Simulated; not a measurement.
input.yaml

```yaml
crystal:
  lattice:
    - [0.0, 2.8732747064, 2.8732747064]
    - [2.8732747064, 0.0, 2.8732747064]
    - [2.8732747064, 2.8732747064, 0.0]
  atoms:
    - { symbol: Ca, position: [0.0, 0.0, 0.0] }
hamiltonian:
  xc: revpbe
  pseudopotentials:
    kind: paw
    paw:
      Ca: "pseudopotentials/Ca.paw"
basis:
  ecutwfc: 420
  fft_grid_basis: typed
kpoints:
  mp_grid: { grid: [16, 16, 16], shift: [0, 0, 0] }
magnetization:
  spin_polarized: false
scf:
  occupations: { method: fermi_dirac, width: 0.1 }
output:
  stress: true
```

and its output:

```
Engine: dft, x86_64-unknown-linux-gnu
Pseudopotentials: kind: paw
Pseudopotential: Ca, paw, valence charge 10, recommended cutoff 420 eV (normal) 
Functional definition: revPBE
  parameter kappa = 1.245
  parameter beta = 0.06672455060314922
  exchange = pbe_x(kappa = kappa, mu = beta*pi^2/3)
  correlation = pbe_c(beta = beta)
Crystal: 1 atoms, lattice volume = 47.442 Å³
Basis set: ecut = 420 eV, 941 PW (Γ)
Bands: 9, of which v1, the nominal top of the filled ones, is band 5 counted from 1 (4 counted from 0)
Symmetry: 48 space group operations
Space group: Fm-3m (ITA 225), of the structure as read, at distance tolerance 3.6e-5 Å
k-points: 145 of 4096
Non-local potential: Ca, projectors of the file, l = 0: 3, l = 1: 2, l = 2: 2
PAW form: soft (Blöchl's): semilocal exchange-correlation on the pseudo side does not see the compensation charge
PAW frozen core: Ca, regenerated for the run's functional, and the local potential with it (the file was generated under x = pbe(κ = 0.804, μ = 0.2195149727645171), c = pbe(β = 0.06672455060314922))
PAW one-centre angular grid: Ca, 110 points (default); XC on 64 Gauss nodes
Initial density: superposition of atomic densities (neutral atoms: chi_scale 0, normalization atom), corrected by the library's trained network
Initial wavefunctions: pseudopotential atomic-orbital guess
Functional: x = revpbe(κ = 1.245, μ = 0.2195149727645171), c = pbe(β = 0.06672455060314922)
SCF iter   1: F=—  HF=-1819.988124 eV  |F-HF|=—  |Δ(HF+E_count)|=         —  Δρ=1.37e-3  dr2=1.13e-3  ethr=1.77e-3  ⟨swp⟩=5.7  Hψ=10562  notcnv=0
SCF iter   2: F=—  HF=-1819.988551 eV  |F-HF|=—  |Δ(HF+E_count)|=   4.27e-4  Δρ=8.89e-4  dr2=5.36e-4  ethr=1.13e-5  ⟨swp⟩=1.8  Hψ=2735  notcnv=0
SCF iter   3: F=—  HF=-1819.988713 eV  |F-HF|=—  |Δ(HF+E_count)|=   1.62e-4  Δρ=2.24e-4  dr2=5.49e-5  ethr=5.36e-6  ⟨swp⟩=1.1  Hψ=1333  notcnv=0
SCF iter   4: F=—  HF=-1819.988694 eV  |F-HF|=—  |Δ(HF+E_count)|=   1.81e-5  Δρ=1.12e-4  dr2=4.35e-6  ethr=5.49e-7  ⟨swp⟩=2.5  Hψ=2079  notcnv=0
SCF iter   5: F=—  HF=-1819.988695 eV  |F-HF|=—  |Δ(HF+E_count)|=   7.49e-7  Δρ=3.01e-5  dr2=8.97e-7  ethr=4.35e-8  ⟨swp⟩=3.0  Hψ=2046  notcnv=0
SCF iter   6: F=—  HF=-1819.988695 eV  |F-HF|=—  |Δ(HF+E_count)|=   2.50e-7  Δρ=1.01e-5  dr2=1.03e-7  ethr=8.97e-9  ⟨swp⟩=1.5  Hψ=1400  notcnv=0
SCF iter   7: F=-1819.988695 eV  HF=-1819.988695 eV  |F-HF|=6.26e-10  |Δ(HF+E_count)|=   3.36e-8  Δρ=1.05e-6  dr2=1.25e-9  ethr=1.00e-9  ⟨swp⟩=3.9  Hψ=3521  notcnv=0
SCF 1 converged in 7 iterations: F = -1819.988695 eV  dr2 = 1.25e-9
SCF converged after 7 iterations
Free energy (F): -1819.988695 eV
Harris-Foulkes:  -1819.988695 eV  (|F-HF|=6.26e-10)
Internal energy: -1819.947313 eV  (E = F + TS)
E sigma→0 (E₀):  -1819.968004 eV
Entropy (-TS):   -0.041382 eV (-41.382 meV/atom)
Fermi energy:    4.254002 eV
--- Per-component energies (eV) ---
  E_band       = -184.671969
  E_kinetic    = 274.634726
  E_local      = -882.979710  (includes V_loc(G=0)·N_el)
  E_nonlocal   = 62.686637
  E_hartree    = 296.943057
  E_xc         = -135.940947
  E_vxc        = -168.932407  (∫ρ·V_xc dr)
  E_paw        = -860.818608  (= ΣΔE_a)
  E_vpaw       = -63.966423  (= ΣTr[D̂ρ^β])
  E_aug_tail   = -0.000006  (compensation charges beyond the density's cutoff)
  E_ewald      = -574.435054
  E_core_change = -0.037408  (= ΣΔE_core)
  E_smearing   = -0.041382  (= −TS)
  E_closure    = -0.000000  (closes the sum)
  Σ components = -1819.988695   (vs F -1819.988695, Δ=0.00e0)
--- Stress (GPa, compression-positive) ---
       -1.101528      -0.000000       0.000000
        0.000000      -1.101528       0.000000
        0.000000       0.000000      -1.101528
  P = ⅓ Tr σ = -1.1015 GPa (-11.015 kbar)
```

The revPBE equation of state behind this took 3.2 s (wall time) on one thread (processor not recorded). The program was a development build.
